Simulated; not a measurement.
A crystal relaxed with r2SCAN in a plane-wave code has space group Cm (No. 8) and a = 11.756 Å, b = 3.807 Å, c = 6.638 Å, β = 123.2°.

| atom | site | x | y | z |
| --- | --- | --- | --- | --- |
| Sc | 2a | 0.9990 | 0.0000 | 0.3297 |
| Sc | 2a | 0.2765 | 0.0000 | 0.9347 |
| N | 2a | 0.7836 | 0.0000 | 0.0962 |
| N | 2a | 0.0458 | 0.0000 | 0.7020 |
| Sc | 2a | 0.0342 | 0.5000 | 0.8622 |
| Xx | 2a | 0.7706 | 0.0000 | 0.4524 |
| N | 2a | 0.3202 | 0.0000 | 0.6763 |
| N | 2a | 0.0201 | 0.5000 | 0.1966 |

r2SCAN gives an indirect gap of 2.14 eV, from L₂ to k = (0.328, -1/3, 0); the least direct gap is 2.43 eV at Γ–C (0.90 of the way from Γ). The HSE06 gap is indirect, 2.82 eV (Γ to k = (0.328, -1/3, 0)), below the direct gap of 3.17 eV at C. Meshes: r2SCAN 8×8×6, HSE06 4×4×4.

Question: Which element is Xx?
A. La
B. Lu
C. Y

Answer: A. Xx is La: LaSc3N4 as one 8-atom ordering (Cm) on the wurtzite lattice (it has left that coordination). Sc is surrounded by 4 N at 2.13–2.22 Å; Sc is surrounded by 5 N at 2.04–2.40 Å; N is surrounded by 4 Sc at 2.13–2.45 Å and 1 La at 2.45 Å; N is surrounded by 4 Sc at 2.22–2.27 Å and 1 La at 2.71 Å; Sc is surrounded by 5 N at 2.11–2.45 Å; La is surrounded by 5 N at 2.29–2.71 Å; N is surrounded by 2 Sc at 2.04–2.11 Å and 2 La at 2.29 Å; N is surrounded by 4 Sc at 2.17–2.40 Å and 1 La at 2.47 Å.

No spin polarisation and no zero-point or thermal motion; the cell was built from a prototype and may be hypothetical.

Spin-orbit coupling is left out.

Where an edge lies off the special points, it is a point of the mesh or the k point where a search put PBE's edge or least direct gap, reused for the other functionals, whose own edges may lie a little apart.

Coordinates of k points refer to the reciprocal vectors of the primitive cell of the runs.

The meshes of the hybrids are coarse, so their gaps aren't converged to the digits shown.

Timing: 6 timed runs behind this (inputs of 8 atoms) needed 23 s to 3.6 min of wall time each (median 2.1 min), on 4 threads of Arm Neoverse V1. Of these: PBE band structure, 23 s; r2SCAN single point, 49 s; r2SCAN relaxation, 2 min; PBE relaxation, 2.3 min; HSE06 single point, 3.6 min. Launch command: `dft run input.yaml --threads 4 --pin off --max-ram 6451MiB --backend cpu --events-out ev --progress --plain --runs-dir out`. The times give a sense of scale, and aren't a controlled comparison. The hosts were shared with other jobs. The program was a development build.
